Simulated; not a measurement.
# Cs₃InO₂: competing structures

These are results of an electronic-structure code, DFT PBE, scalar-relativistic, plane waves, PAW, not measurements. All cells share a 420 eV cutoff and Γ-centred k meshes spaced at most about 0.3 Å⁻¹ (about 0.25 or finer for metals, 2π included). No spin polarisation.

The zero of energy is the elements' standard structures at the same level (O₂ as a molecule); no fitted shifts are applied.

Temperature and zero-point effects are left out. Larger cells and other orderings weren't all tried, so the list isn't exhaustive. Kohn–Sham gaps at this level usually fall short of measured ones. A magnetic state wasn't ruled out in cells without spin, among them C2/m, I4/mmm, P6/mmm.

Invented guesses were relaxed alike, and ends that match in structure were merged. ΔE counts from the first row. Coordination counts O atoms around Cs and In (those within 1.25 times the shortest such distance or 1.15 times the sum of covalent radii; a plus sign parts nearer from farther groups; the shortest distance is added where it is long for a bond; a slash parts the counts of unlike sites). The ends were matched against large subsets of the Crystallography Open Database and the Materials Project, so a missing match doesn't prove that a structure is unreported.

| # | reached from | type and space group | atoms | Å³/atom | coordination | ΔE (meV/atom) | gap on mesh (eV) | in databases |
| --- | --- | --- | --- | --- | --- | --- | --- | --- |
| 1 | a relaxed cell, shaken at random and relaxed again | Pm (No. 6) | 12 | 35.3 | Cs 2/2+2/4, In 2 | 0 | 0.77 | no match |
| 2 | V2O3F type (Amm2) | Amm2 (No. 38) | 6 | 36.8 | Cs 2/1+2, In 2 | 73 | 0.98 | no match |
| 3 | Nd2In3Cu type (Pmm2) | Pmm2 (No. 25) | 6 | 34.3 | Cs 2, In 2 | 83 | 1.03 | no match |
| 4 | random cell | P4mm (No. 99) | 6 | 35.7 | Cs 1/2+2, In 1 | 108 | 0.30 | no match |
| 5 | random cell | C2/m (No. 12) | 6 | 34.6 | Cs 3/4, In 2 | 131 | 0.00 | no match |
| 6 | random cell | Imm2 (No. 44) | 6 | 37.1 | Cs 1/1+1, In 1 | 162 | 0.57 | no match |
| 7 | random cell | I4/mmm (No. 139) | 6 | 35.3 | Cs 2/4, In 2 | 172 | 0.00 | no match |
| 8 | LaAl2Ag3 type (P6/mmm) | P6/mmm (No. 191) | 6 | 34.3 | Cs 4, In 6 from 4.5 Å | 509 | 0.00 | no match |

The lowest: Space group Pm (No. 6), monoclinic, a = 7.321 Å, b = 6.960 Å, c = 8.313 Å, β = 90.2°. Cs on its first site has 2 O at 2.79 Å, 2 O at 3.67 Å, 2 Cs at 3.78–3.83 Å, 1 In at 3.96 Å, 4 Cs at 4.15–4.16 Å, 1 In at 4.46 Å and 4 Cs at 4.48–4.59 Å; Cs on its second site has 2 O at 2.96 Å, 2 O at 3.21 Å, 8 Cs at 3.83–4.54 Å, 1 In at 3.87 Å and 3 In at 4.34–4.38 Å; around Cs on its third site lie 2 O at 2.95 Å, 2 O at 3.23 Å, 8 Cs at 3.83–4.48 Å, 1 In at 3.88 Å and 3 In at 4.33–4.41 Å; around In on its first site lie 2 O at 2.17 Å, 2 In at 3.84 Å and 6 Cs at 3.88–4.41 Å; O on its first site is surrounded by 2 In at 2.17 Å and 2 Cs at 3.21–3.23 Å; 5 more sites not described. Its energy over the elements is −0.979 eV/atom. It lies below the elements, which doesn't yet make it stable against other compounds or structures. An observed structure of this formula, if there is one, may be missing.

```
CELL_PARAMETERS angstrom
7.32111 0.00000 0.00000
0.00000 6.95978 0.00000
-0.03256 0.00000 8.31301
ATOMIC_POSITIONS crystal
Cs 0.12031 0.50000 0.38209
Cs 0.26605 0.00000 0.14319
Cs 0.56891 0.50000 0.14552
Cs 0.71190 0.00000 0.38676
Cs 0.55790 0.50000 0.62475
Cs 0.27193 0.00000 0.62204
In 0.02721 0.50000 0.91206
In 0.80447 0.00000 0.91548
O 0.91846 0.74978 0.03568
O 0.91846 0.25022 0.03568
O 0.41695 0.24998 0.39846
O 0.41695 0.75003 0.39846
```

The second: Space group Amm2 (No. 38), orthorhombic, a = 3.748 Å, b = 10.658 Å, c = 11.061 Å. Around Cs on a site of symmetry mm2 lie 1 O at 2.69 Å, 2 O at 3.08 Å, 1 In at 3.71 Å, 2 Cs at 3.75 Å and 8 Cs at 4.43–4.48 Å; Cs on a site of symmetry m is surrounded by 2 O at 2.76 Å, 3 Cs at 3.56–3.75 Å, 1 O at 3.59 Å, 4 In at 4.41–4.51 Å, 4 Cs at 4.43–4.48 Å and 2 Cs at 5.17 Å; In has 2 O at 2.26 Å and 1 Cs at 3.71 Å; around O on its first site lie 2 In at 2.26 Å and 2 Cs at 3.08 Å; 1 more site not described. Counting O atoms around Cs and In, the first has Cs 2/2+2/4, In 2 and the second has Cs 2/1+2, In 2. Cells relaxed within their symmetry can be saddle points. Some candidate types were left out of the draw beforehand, so a known form may be missing.
